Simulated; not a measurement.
Crystal: PtS.

```
CELL_PARAMETERS angstrom
3.52876 0.00000 0.00000
-1.76438 3.05600 0.00000
0.00000 0.00000 3.44390
ATOMIC_POSITIONS crystal
Pt 0.00000 0.00000 0.00000
S 0.66667 0.33333 0.50000
```

The cell comes from a database or a generator and needn't be the stable form of this composition.

Base run:

```yaml
Program: an electronic-structure code
Functional: PBEsol
Potentials_or_basis: all-electron LAPW, scalar-relativistic
Cutoff: 221 eV (chosen from the basis error)
Basis_error_allowed: 0.001 eV/atom
k_mesh: 6 × 6 × 6
Occupations: gaussian, width 0.05 eV
Spin: collinear spin, ferromagnetic start
Starting_moments: "[0.5, 0.0] μB"
Hubbard_terms: Pt d U = 6 eV
```

Its results: pressure -15.8 GPa.

Task: The run is repeated on the same cell with these changes: moments at the start from [0.5, 0.0] to [1.0, 0.0]; fixed moment from none to 1 μB. What comes out?

Result: Pressure -13.9 GPa; site moments Pt +0.54; S +0.37 μB.

Caveats: the k mesh is thin for a metal, which can move the energy by tens of meV per atom; U is the effective U less J, on atomic orbitals that reach past the spheres; the starting moments weren't kept (some runs); the total moment is fixed, so each spin has its own Fermi level (some runs).

Run times: of two timed runs behind this (PBEsol+U single point; inputs of 2 atoms), the shorter took 65 s of wall time and the longer 85 s, on one thread of Arm Neoverse N1. Launch command: `dft run input.yaml --threads 1 --pin off --max-ram 3072MiB --backend cpu --events-out ev --progress --plain --runs-dir out`. The hosts were shared with other jobs. The program was a development build.
